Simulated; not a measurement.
The calculation used DFT PBE, scalar-relativistic, plane waves, PAW. Settings: cutoff 420 eV, Γ-centred meshes spaced at most about 0.3 Å⁻¹ (2π included), Gaussian smearing. No spin polarisation.

Temperature and zero-point effects are left out.

Task: Order these relaxed structures of Cd2HgS3 by energy, lowest first, with the energy over the lowest of them.
A. Space group C2 (No. 5), monoclinic, a = 7.246 Å, b = 4.111 Å, c = 9.755 Å, β = 96.5°. Around Cd lie 4 S at 2.57–2.68 Å; Hg has 2 S at 2.38 Å; S on a site of symmetry 2 has 4 Cd at 2.57–2.68 Å; around S on a site of symmetry 1 lie 1 Hg at 2.38 Å and 2 Cd at 2.57–2.62 Å.
B. Space group P6_3mc (No. 186), hexagonal, a = 4.213 Å, c = 20.566 Å. Around Cd on its first site lie 4 S at 2.57 Å; around Cd on its second site lie 4 S at 2.57–2.58 Å; around Hg lie 4 S at 2.59–2.60 Å; around S on its first site lie 4 Cd at 2.57 Å; 2 more sites not described.

Result: B (0 meV/atom), A (69 meV/atom). Counting S atoms around Cd and Hg (those within 1.25 times the shortest such distance or 1.15 times the sum of covalent radii): B has Cd 4, Hg 4; A has Cd 4, Hg 2. Both come from invented guesses.

Spin–orbit coupling, which can matter for Hg, is left out. Cells relaxed within their symmetry can be saddle points. Some structure types and database cells were kept out of the candidates from the start, so a known form may be missing.
